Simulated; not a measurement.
## Relaxing tantalum (simple cubic)

All numbers below come from DFT, RPBE, plane waves (420 eV) with PAW, scalar-relativistic. The PAW files were generated under PBE, with cores re-solved for the functional.

k-point mesh 12×12×12, Fermi-Dirac smearing 0.1 eV, no spin polarisation. Cell and atoms relax.

Starting structure:

```yaml
crystal:
  lattice:
    - [2.6919965271, 0.0, 0.0]
    - [0.0, 2.6919965271, 0.0]
    - [0.0, 0.0, 2.6919965271]
  atoms:
    - { symbol: Ta, position: [0.0, 0.0, 0.0] }
hamiltonian:
  xc: rpbe
  pseudopotentials:
    kind: paw
    paw:
      Ta: "pseudopotentials/Ta.paw"
basis:
  ecutwfc: 420
  fft_grid_basis: typed
kpoints:
  mp_grid: { grid: [12, 12, 12], shift: [0, 0, 0] }
magnetization:
  spin_polarized: false
scf:
  occupations: { method: fermi_dirac, width: 0.1 }
relax:
  max_steps: 60
  f_tol: 0.01
  cell: {}
```

Problem. What cell does the relaxation end in?

Solution. Pm-3m with a = 2.760 Å; 21.03 Å³ per atom against 19.51 at the start (7.8 %).

Problem. How much energy does the relaxation gain?

Solution. 53.4 meV per atom.

Path of the relaxation (the plane waves are chosen anew near the end, which can shift the energy a little):

| step | E − E(final) (meV/atom) | V (Å³/atom) | P (GPa) | max force (eV/Å) |
| --- | --- | --- | --- | --- |
| 0 | 53.39 | 19.508 | 11.97 | 0.000 |
| 1 | 41.37 | 22.503 | -8.23 | 0.000 |
| 2 | 1.21 | 21.178 | -1.00 | 0.000 |
| 3 | 0.68 | 21.029 | -0.04 | 0.000 |
| 4 | 0.00 | 21.029 | -0.01 | 0.000 |

Time and hardware: the RPBE relaxation behind this took 2.1 s (wall time) on 2 threads of Intel Xeon 6975P-C (Granite Rapids). The host was shared, and the program was a development build.
